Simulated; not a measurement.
This Ti₃AlN₄ structure is the end of a relaxation. The cell was found from a structure generator's guess, not taken from experiment.

Computed with DFT PBE, scalar-relativistic, plane waves, PAW. Cutoff 420 eV, Γ-centred mesh, Gaussian smearing, no spin polarisation.

```
Ti Al N
1.0
     4.55703    0.00000    0.00000
     0.00000    4.55703    0.00000
     0.00000    0.00000    4.55703
Ti Al N
3 1 4
Direct
  0.50000 0.00000 0.00000
  0.00000 0.00000 0.50000
  0.00000 0.50000 0.00000
  0.50000 0.50000 0.50000
  0.74388 0.25612 0.74388
  0.74388 0.74388 0.25612
  0.25612 0.25612 0.25612
  0.25612 0.74388 0.74388
```

Energies over the elements count from the elements' standard structures at the same level (N₂ as a molecule), with no fitted energy shifts.

(1) Find its symmetry and describe it.

(2) How far does it lie from the elements in energy?

(3) Is it a metal?

Results:

(1) P-43m (No. 215), with Ti and Al ordered on zinc blende sites. Conventional cell: a = 4.557 Å. Around Ti lie 4 N at 1.99 Å; Al is surrounded by 4 N at 1.92 Å; N is surrounded by 1 Al at 1.92 Å and 3 Ti at 1.99 Å.

(2) −1.26 eV/atom.

(3) Yes, bands cross the Fermi level on the 8×8×8 mesh.

The last run used an 8×8×8 mesh for its 8-atom cell and Gaussian smearing of 0.10 eV. Symmetry constrained the relaxation, so the result can be a saddle point. Another cell of Ti3AlN4 relaxed alike, in P4/mmm, lies 271 meV/atom lower, so this cell isn't the stable form at this level.

Wall time of the runs with 8 atoms in the input, where recorded: PBE single point, 6.9 s; PBE cell relaxation (3 runs), 22 to 39 s each. They ran on one thread of Intel Xeon 6975P-C (Granite Rapids). Launch command: `dft run input.yaml --threads 1 --pin off --max-ram 2560MiB --backend cpu --events-out ev --progress --plain --runs-dir out`. The times give a sense of scale, and aren't a controlled comparison. The hosts were shared with other jobs. The program was a development build.
